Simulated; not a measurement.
# CrN (Pm-3m): further runs

The runs below take CrN through band structure, with PBE+U.

Program: an electronic-structure code. These are calculated values, not measurements. Logs are shortened: lines on timing, memory, paths and dates and some standing lists are left out, and cuts for length are marked.

### Step 1. The crystal as given

Symmetry: Pm-3m, No. 221, cubic system. Conventional cell: a = 2.606 Å, b = 2.606 Å, c = 2.606 Å, α = 90.00°, β = 90.00°, γ = 90.00°. Around Cr (site symmetry m-3m) lie 8 N at 2.26 Å. N (site symmetry m-3m) has 8 Cr at 2.26 Å as nearest neighbours.

The cell comes from a database or a generator and needn't be the stable form of this composition.

### Step 2. Band structure, PBE+U, collinear spin, ferromagnetic start

input.yaml reads:

```yaml
crystal:
  lattice:
    - [2.60647773, 0.0, 0.0]
    - [0.0, 2.60647773, 0.0]
    - [0.0, 0.0, 2.60647773]
  atoms:
    - { symbol: Cr, position: [0.0, 0.0, 0.0], spin: 3.0 }
    - { symbol: "N", position: [0.5, 0.5, 0.5] }
hamiltonian:
  xc: pbe
  pseudopotentials: { kind: paw }
  hubbard: { sites: [{ species: Cr, l: d, u_eff: 4.0 }] }
magnetization:
  spin_polarized: true
kpoints:
  mp_grid: { grid: [10, 10, 10] }
  band_path:
    path:
      - [[0.0, 0.0, 0.0], [0.0, 0.5, 0.0], [0.5, 0.5, 0.0], [0.0, 0.0, 0.0], [0.5, 0.5, 0.5], [0.0, 0.5, 0.0]]
      - [[0.5, 0.5, 0.0], [0.5, 0.5, 0.5]]
    npoints: 14
scf:
  occupations: { method: fermi_dirac, width: 0.05 }
  n_extra_bands: 6
output:
  forces: true
  stress: true
  eigenvalues: true
  fatbands: true
```

Potentials or basis: built-in PAW.

On the command line:

```bash
$ dft run input.yaml --threads 2 --pin off --max-ram 5632MiB --backend cpu --events-out ev --progress --plain --runs-dir out
```

Output:

```text
Warning: RAYON_NUM_THREADS=2 ignored (pool sized by the plan → 2); use --threads N
Cr: projections on atomic orbitals take those of the free atom [Ne] 3s2 3p6 3d5 4s1, of charge +0.00 (hamiltonian.pseudopotentials.projection_atoms); the dataset's partial waves leave at most 7.0e-7 of an orbital's norm unspanned inside its sphere
N: projections on atomic orbitals take those of the free atom [He] 2s2 2p3, of charge +0.00 (hamiltonian.pseudopotentials.projection_atoms); the dataset's partial waves leave at most 9.3e-9 of an orbital's norm unspanned inside its sphere
scf.n_extra_bands = 6 over 10 filled bands (N_el = 19.0): the run solves 16 bands
Engine: dft, aarch64-unknown-linux-gnu
Pseudopotentials: kind: paw
Pseudopotential: Cr, paw, valence charge 14, recommended cutoff 420 eV (normal), Cr.paw
Pseudopotential: N, paw, valence charge 5, recommended cutoff 420 eV (normal), N.paw
Functional definition: PBE
  parameter kappa = 0.804
  parameter beta = 0.06672455060314922
  exchange = pbe_x(kappa = kappa, mu = beta*pi^2/3)
  correlation = pbe_c(beta = beta)
Crystal: 2 atoms, lattice volume = 17.708 Å³
Basis set: ecut = 420 eV, 341 PW (Γ), exchange–correlation on 36×36×36 points (8 copies of the dense FFT grid, shifted against one another)
Bands: 16, of which v1, the nominal top of the filled ones, is band 10 counted from 1 (9 counted from 0)
Symmetry: 48 space group operations
Space group: Pm-3m (ITA 221), of the structure as read, at distance tolerance 2.6e-5 Å
Magnetic group: BNS 221.92 (UNI 1594), of the structure as read, at distance tolerance 2.6e-5 Å
k-points: 56 of 1000
Non-local potential: Cr, projectors of the file, l = 0: 3, l = 1: 2, l = 2: 3, l = 3: 1
Non-local potential: N, projectors of the file, l = 0: 2, l = 1: 2, l = 2: 1
PAW form: soft (Blöchl's): semilocal exchange-correlation on the pseudo side does not see the compensation charge
PAW one-centre angular grid: Cr, 590 points (default); XC on 64 Gauss nodes
PAW one-centre angular grid: N, 110 points (default); XC on 64 Gauss nodes
Initial density: superposition of atomic densities (chi_scale 0.1, normalization cell, long waves kept (reshape's long-wave potential 0.00 eV rms))
Starting moments: Σ|m| = 3 μB on 1 of 2 sites
Initial wavefunctions: pseudopotential atomic-orbital guess
Functional: x = pbe(κ = 0.804, μ = 0.2195149727645171), c = pbe(β = 0.06672455060314922)
SCF iter   1: F=—  HF=-3757.743364 eV  |F-HF|=—  |Δ(HF+E_count)|=         —  Δρ=8.05e-2 (↑6.18e-2 ↓8.05e-2)  dr2=3.58e0  dr2_m=2.10e-1  M=2.981 μB ∫|m|=3.475 μB  β_m=1.00  ethr=3.10e-3  ⟨swp⟩=3.4  Hψ=7308  notcnv=0
preconditioner: auto → none  [metal: Δε(μ)=0.060 eV  Ē_g=13.250 eV  σ=0.050 eV  W_gap=0.29  n_scr=6 (ndim 8)  ℏωp=29.3 eV  f_vac=0.000  D(μ)=1.05/eV (n_scr^D=6)  sad-step TF]
SCF iter   2: F=—  HF=-3757.721223 eV  |F-HF|=—  |Δ(HF+E_count)|=   2.21e-2  Δρ=4.17e-2 (↑2.72e-2 ↓4.17e-2)  dr2=2.59e-1  dr2_m=1.46e-1  M=3.000 μB ∫|m|=3.948 μB  β_m=1.00  ethr=3.10e-3  ⟨swp⟩=2.8  Hψ=3883  notcnv=0  defer=160
SCF iter   3: F=—  HF=-3757.735026 eV  |F-HF|=—  |Δ(HF+E_count)|=   1.38e-2  Δρ=2.06e-2 (↑2.06e-2 ↓1.40e-2)  dr2=4.09e-2  dr2_m=2.59e-2  M=3.003 μB ∫|m|=4.153 μB  β_m=1.00  ethr=1.36e-3  ⟨swp⟩=2.0  Hψ=2436  notcnv=0  defer=162
SCF iter   4: F=—  HF=-3757.790323 eV  |F-HF|=—  |Δ(HF+E_count)|=   5.53e-2  Δρ=6.09e-3 (↑4.45e-3 ↓6.09e-3)  dr2=1.20e-2  dr2_m=1.66e-3  M=3.000 μB ∫|m|=4.210 μB  β_m=0.30  ethr=2.16e-4  ⟨swp⟩=2.2  Hψ=3311  notcnv=0  defer=166
Mixer restart at iter 4: flushing history
spin-set hold released at iteration 4 (site moments contracting): the magnetisation degrees of freedom join the quasi-Newton model from the next iteration; the mixer history was flushed
SCF iter   5: F=—  HF=-3757.852227 eV  |F-HF|=—  |Δ(HF+E_count)|=   6.19e-2  Δρ=9.19e-3 (↑9.19e-3 ↓2.09e-3)  dr2=1.02e-2  dr2_m=4.84e-3  M=3.005 μB ∫|m|=4.264 μB  β_m=0.55  ethr=6.30e-5  ⟨swp⟩=2.5  Hψ=2930  notcnv=0  defer=166
SCF iter   6: F=—  HF=-3757.909475 eV  |F-HF|=—  |Δ(HF+E_count)|=   5.72e-2  Δρ=7.56e-3 (↑4.83e-3 ↓7.56e-3)  dr2=2.51e-2  dr2_m=1.08e-3  M=3.000 μB ∫|m|=4.262 μB  β_m=0.64  ethr=5.35e-5  ⟨swp⟩=2.3  Hψ=3275  notcnv=0  defer=168
SCF iter   7: F=—  HF=-3757.926419 eV  |F-HF|=—  |Δ(HF+E_count)|=   1.69e-2  Δρ=2.97e-3 (↑2.97e-3 ↓9.40e-4)  dr2=8.88e-4  dr2_m=5.57e-4  M=3.003 μB ∫|m|=4.329 μB  β_m=0.70  ethr=5.35e-5  ⟨swp⟩=2.0  Hψ=2809  notcnv=0  defer=171
SCF iter   8: F=—  HF=-3757.926809 eV  |F-HF|=—  |Δ(HF+E_count)|=   3.90e-4  Δρ=9.73e-4 (↑9.73e-4 ↓8.19e-4)  dr2=8.05e-5  dr2_m=9.44e-5  M=3.002 μB ∫|m|=4.330 μB  β_m=0.72  ethr=4.68e-6  ⟨swp⟩=1.7  Hψ=2239  notcnv=0  defer=171
SCF iter   9: F=—  HF=-3757.926876 eV  |F-HF|=—  |Δ(HF+E_count)|=   6.64e-5  Δρ=1.75e-4 (↑1.75e-4 ↓5.86e-5)  dr2=5.22e-6  dr2_m=1.61e-6  M=3.002 μB ∫|m|=4.331 μB  β_m=0.86  ethr=4.24e-7  ⟨swp⟩=2.0  Hψ=2695  notcnv=0  defer=171
SCF iter  10: F=—  HF=-3757.926877 eV  |F-HF|=—  |Δ(HF+E_count)|=   1.28e-6  Δρ=9.73e-5 (↑9.73e-5 ↓1.43e-5)  dr2=2.03e-6  dr2_m=3.52e-7  M=3.002 μB ∫|m|=4.331 μB  β_m=0.93  ethr=2.75e-8  ⟨swp⟩=1.0  Hψ=1620  notcnv=0  defer=171
SCF iter  11: F=-3757.926877 eV  HF=-3757.926877 eV  |F-HF|=6.03e-9  |Δ(HF+E_count)|=   7.84e-8  Δρ=8.91e-6 (↑8.91e-6 ↓6.37e-6)  dr2=1.93e-9  dr2_m=9.25e-9  M=3.002 μB ∫|m|=4.331 μB  ethr=5.26e-10  ⟨swp⟩=5.1  Hψ=6841  notcnv=0
SCF 1 converged in 11 iterations: F = -3757.926877 eV  dr2 = 1.93e-9
Symmetry: 12 space group operations
k-points: 116 of 1000
Initial density: read from a saved state, or passed on in memory by an earlier SCF of this step, an earlier step, the calling program or the single point that the run made first
Starting moments: Σ|m| = 3 μB on 1 of 2 sites; this step starts from the density that it was given
SCF iter   1: F=—  HF=-3757.418900 eV  |F-HF|=—  |Δ(HF+E_count)|=         —  Δρ=5.91e-2 (↑5.91e-2 ↓1.24e-4)  dr2=3.90e-1  dr2_m=1.41e-1  M=3.000 μB ∫|m|=4.012 μB  ethr=5.26e-6  ⟨swp⟩=1.0  Hψ=22862  notcnv=0
preconditioner: auto → none  [metal: Δε(μ)=0.014 eV  Ē_g=13.460 eV  σ=0.050 eV  W_gap=0.07  n_scr=6 (ndim 8)  ℏωp=29.3 eV  f_vac=0.000  D(μ)=0.56/eV (n_scr^D=0)]
SCF iter   2: F=—  HF=-3757.983552 eV  |F-HF|=—  |Δ(HF+E_count)|=         —  Δρ=2.86e-2 (↑2.86e-2 ↓1.59e-2)  dr2=3.72e-1  dr2_m=1.12e-2  M=3.027 μB ∫|m|=4.441 μB  ethr=5.26e-6  ⟨swp⟩=1.0  Hψ=18978  notcnv=0
SCF iter   3: F=—  HF=-3757.926980 eV  |F-HF|=—  |Δ(HF+E_count)|=   5.66e-2  Δρ=1.57e-3 (↑1.57e-3 ↓7.58e-4)  dr2=8.38e-4  dr2_m=4.19e-5  M=3.001 μB ∫|m|=4.339 μB  ethr=5.26e-6  ⟨swp⟩=1.0  Hψ=11538  notcnv=0
SCF iter   4: F=—  HF=-3757.926877 eV  |F-HF|=—  |Δ(HF+E_count)|=   1.04e-4  Δρ=5.72e-5 (↑3.10e-5 ↓5.72e-5)  dr2=3.80e-7  dr2_m=2.15e-7  M=3.002 μB ∫|m|=4.332 μB  ethr=4.41e-6  ⟨swp⟩=1.0  Hψ=9102  notcnv=0
SCF iter   5: F=-3757.926877 eV  HF=-3757.926877 eV  |F-HF|=1.34e-10  |Δ(HF+E_count)|=   1.81e-7  Δρ=1.20e-6 (↑1.20e-6 ↓9.08e-7)  dr2=7.16e-11  dr2_m=1.34e-10  M=3.002 μB ∫|m|=4.331 μB  ethr=5.26e-10  ⟨swp⟩=1.0  Hψ=8472  notcnv=0
SCF iter   6: F=-3757.926877 eV  HF=-3757.926877 eV  |F-HF|=1.61e-10  |Δ(HF+E_count)|=  5.82e-11  Δρ=1.26e-6 (↑1.26e-6 ↓9.41e-7)  dr2=7.01e-11  dr2_m=1.51e-10  M=3.002 μB ∫|m|=4.331 μB  ethr=1.00e-12  ⟨swp⟩=1.0  Hψ=12051  notcnv=0
SCF 2 converged in 6 iterations: F = -3757.926877 eV  dr2 = 7.01e-11
an SCF from another whole filling of 1 corrected shell (2 electrons), with 36 of the crystal's symmetry operations given up (116 k-points in place of 56), reached no lower state that the run goes on to. This is no proof of a minimum. Whole fillings of corrected shells: 1 of 1 tried, 0 with no close
NSCF: frozen V_eff on 86 k-points
SCF converged after 11 iterations
Magnetization: 3.0019 μB (11.0009 up, 7.9991 down)
Absolute magnetization: 4.3312 μB (∫|ρ↑−ρ↓|, with the PAW one-centre terms)
Spin contamination: 0.4092 ħ² per cell (⟨S²⟩ above its minimum at these occupations)
Per-site moments (μB) at R_I (Å): [(3.178797160559646, 0.9311263205385888), (-0.6521128872002733, 0.9311263205385888)]
Free energy (F): -3757.926877 eV
Harris-Foulkes:  -3757.926877 eV  (|F-HF|=6.03e-9)
Internal energy: -3757.919689 eV  (E = F + TS)
E sigma→0 (E₀):  -3757.923283 eV
Entropy (-TS):   -0.007188 eV (-3.594 meV/atom)
Fermi energy:    16.816450 eV
--- Per-component energies (eV) ---
  E_band       = -135.664237
  E_kinetic    = 473.690248
  E_local      = -1376.998971  (includes V_loc(G=0)·N_el)
  E_nonlocal   = 131.439285
  E_hartree    = 579.585666
  E_xc         = -199.368205
  E_vxc        = -254.013631  (∫ρ·V_xc dr)
  E_hubbard    = 2.189059  (on-site DFT+U / exact-exchange correction)
  E_vhub       = -5.040578  (the Hubbard potential's part of the band-sum identity)
  E_paw        = -1326.265241  (= ΣΔE_a)
  E_vpaw       = -263.913641  (= ΣTr[D̂ρ^β])
  E_aug_tail   = 0.000543  (compensation charges beyond the density's cutoff)
  E_ewald      = -2042.192072
  E_smearing   = -0.007188  (= −TS)
  E_closure    = 0.000000  (closes the sum)
  Σ components = -3757.926877   (vs F -3757.926877, Δ=0.00e0)
--- Forces (eV/Å), atoms counted from 1 ---
  atom   1  Cr    -0.00000000     0.00000000    -0.00000000
  atom   2  N      0.00000000    -0.00000000    -0.00000000
  max |Σ_I F_I| component: 1.74e-29 eV/Å
--- Stress (GPa, compression-positive) ---
       24.369300      -0.000000      -0.000000
       -0.000000      24.369300       0.000000
       -0.000000       0.000000      24.369300
  P = ⅓ Tr σ = 24.3693 GPa (243.693 kbar)
--- Band table (eV; the first three rows and the last of 112) ---
  k-point 0 ↑: bands = ["-55.8992", "-27.0746", "-27.0746", "-27.0746", "0.2714", "11.2598", "11.2598", "16.1198", "16.1198", "16.1198", "16.6488", "16.6488", "16.6488", "22.5557", "32.8223", "32.8223"]
  k-point 1 ↑: bands = ["-55.8947", "-27.1165", "-27.0711", "-27.0711", "0.4398", "11.2356", "11.3153", "15.3630", "15.3630", "16.1344", "16.1585", "17.4514", "17.4514", "23.0958", "32.6876", "32.8582"]
  k-point 2 ↑: bands = ["-55.8866", "-27.2239", "-27.0618", "-27.0618", "0.9167", "10.8652", "11.4644", "14.5111", "14.5111", "15.5719", "16.1727", "18.4393", "18.4393", "24.1295", "32.3098", "32.5534"]
  k-point 55 ↓: bands = ["-52.1173", "-23.8000", "-23.8000", "-23.8000", "4.3981", "11.0412", "11.0412", "11.0412", "23.2821", "23.2821", "23.2821", "23.6515", "23.6515", "26.0404", "26.0404", "26.0404"]
Occupation matrices written to <dir>
```

Run time: 22 s. Hardware: 2 threads of Arm Neoverse N1, shared host; peak memory 0.46 GiB.

What came out:

```
Free energy            : -3757.9269 eV
Pressure               : 24.4 GPa
Band gap on the k mesh : none (metal or under the smearing width)
Net moment             : 3.00 μB per cell
Absolute moment        : 4.33 μB per cell
Site moments           : Cr +3.18; N -0.65 μB
```

Levels at the corners of the path, in eV from the Fermi level:
Spin up:
```csv
point,band 7,band 8,band 9,band 10,band 11,band 12,band 13,band 14,band 15,band 16
Γ,-5.56,-0.70,-0.70,-0.70,-0.17,-0.17,-0.17,5.74,16.01,16.01
X,-4.93,-3.56,-3.56,-0.54,-0.10,3.36,3.36,9.44,12.51,14.34
M,-4.84,-4.70,-1.81,-1.81,-0.75,-0.53,1.15,8.22,14.13,14.13
Γ,-5.56,-0.70,-0.70,-0.70,-0.17,-0.17,-0.17,5.74,16.01,16.01
R,-7.30,-7.30,-0.68,-0.68,3.34,3.34,3.34,7.40,7.40,7.40
X,-4.93,-3.56,-3.56,-0.54,-0.10,3.36,3.36,9.44,12.51,14.34
M,-4.84,-4.70,-1.81,-1.81,-0.75,-0.53,1.15,8.22,14.13,14.13
R,-7.30,-7.30,-0.68,-0.68,3.34,3.34,3.34,7.40,7.40,7.40
```
Spin down:
```csv
point,band 5,band 6,band 7,band 8,band 9,band 10,band 11,band 12
Γ,-17.05,-1.11,-1.11,-1.11,1.33,1.33,5.00,5.00
X,-14.95,-7.37,-1.74,-1.74,2.24,5.20,5.81,6.01
M,-13.99,-5.20,-5.20,-0.04,1.88,3.68,3.68,3.81
Γ,-17.05,-1.11,-1.11,-1.11,1.33,1.33,5.00,5.00
R,-12.42,-5.78,-5.78,-5.78,6.47,6.47,6.47,6.84
X,-14.95,-7.37,-1.74,-1.74,2.24,5.20,5.81,6.01
M,-13.99,-5.20,-5.20,-0.04,1.88,3.68,3.68,3.81
R,-12.42,-5.78,-5.78,-5.78,6.47,6.47,6.47,6.84
```

Eigenvalues of the final occupation matrices:
```tsv
site	spin	trace	eigenvalues
site 1	1	4.19	0.76 0.76 0.76 0.95 0.95
site 1	2	0.52	0.05 0.05 0.14 0.14 0.14
```

Caveat: the magnetic or orbital state may not be the lowest; the pressure holds a Pulay correction of +0.5 GPa for the finite cutoff; a cell with one magnetic atom can't hold antiferromagnetic order, which such compounds often take. The state reached can hang on the start; a lower one may exist.

(Continued in part 2 of 3.)
